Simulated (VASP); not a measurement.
# PbS: transport in the constant relaxation-time approximation

PbS, Fm-3m (no. 225), 2 atoms in the cell. PBE, Boltzmann transport, constant relaxation time; PAW potentials Pb_d, S (PBE set).

Dense mesh (KPOINTS_ELPH): 56 × 56 × 56.

## Input

INCAR:
```
SYSTEM = PbS
PREC = Accurate
ENCUT = 420
EDIFF = 1E-8
LREAL = .FALSE.
LASPH = .TRUE.
LWAVE = .FALSE.
LCHARG = .FALSE.
ALGO = Normal
NELM = 100
ISMEAR = 0
SIGMA = 0.01
EFERMI = MIDGAP
GGA = PE
ELPH_MODE = TRANSPORT
ELPH_SCATTERING_APPROX = CRTA
TRANSPORT_RELAXATION_TIME = 1E-14
ELPH_ISMEAR = -24
ELPH_SELFEN_TEMPS = 300 500 700 900
ELPH_SELFEN_CARRIER_DEN = -1e20 -1e19 -1e18 -1e17 1e17 1e18 1e19 1e20
TRANSPORT_NEDOS = 5001
ELPH_FERMI_NEDOS = 5001
KPAR = 4
ELPH_NBANDS = 18
```

KPOINTS:
```
Automatic mesh
0
Gamma
  11 11 11
  0 0 0
```

KPOINTS_ELPH:
```
Automatic mesh
0
Gamma
  56 56 56
  0 0 0
```

POSCAR:
```
PbS
1.0
    0.0000000000      2.9657500000      2.9657500000
    2.9657500000      0.0000000000      2.9657500000
    2.9657500000      2.9657500000      0.0000000000
Pb S
1 1
Direct
    0.0000000000      0.0000000000      0.0000000000
    0.5000000000      0.5000000000      0.5000000000
```

Commands:
```
cat potpaw_PBE.64/Pb_d/POTCAR potpaw_PBE.64/S/POTCAR > POTCAR
mpirun -np 4 vasp_std > vasp.out
```

## Result

- Electron mobility at 300 K (cm^2/(V s)): 118
- Hole mobility at 300 K (cm^2/(V s)): 138
- Electrons less holes for that mobility (10^18 cm^-3): 0.10
- Holes less electrons for that mobility (10^18 cm^-3): 0.10
- Seebeck coefficient under electron doping at 300 K (uV/K): -560
- Seebeck coefficient under hole doping at 300 K (uV/K): 542

Transport by carrier density, chemical potential or approximation:

| approximation | T (K) | electrons less holes (cm^-3) | conductivity (S/m) | mobility (cm^2/(V s)) | Seebeck (uV/K) |
|---|---|---|---|---|---|
| CRTA | 300 | -1.00e+20 | 1.39e+05 | 86.6 | 62.7 |
| CRTA | 300 | -1.00e+19 | 1.94e+04 | 121 | 171.4 |
| CRTA | 300 | -1.00e+18 | 2.17e+03 | 136 | 348.5 |
| CRTA | 300 | -1.00e+17 | 221 | 138 | 542.4 |
| CRTA | 300 | 1.00e+17 | 190 | 118 | -559.5 |
| CRTA | 300 | 1.00e+18 | 1.87e+03 | 117 | -365.9 |
| CRTA | 300 | 1.00e+19 | 1.71e+04 | 107 | -184.8 |
| CRTA | 300 | 1.00e+20 | 1.3e+05 | 81.3 | -66.2 |

Limits: Conductivity, mobility and heat conductivity scale with the typed relaxation time, here the same at all temperatures, so the change of scattering with temperature is missing; runs without spin-orbit coupling miss its shifts and splittings of the bands, which are large with heavy elements; mobilities and Seebeck coefficients hold at a net 1e+17 electrons or 1e+17 holes per cm3, the lowest densities typed.

VASP 6.6.1 took 601 s on 4 cores (Intel Xeon Platinum 8124M @ 3.00GHz (Skylake/Cascade Lake)), a shared host.
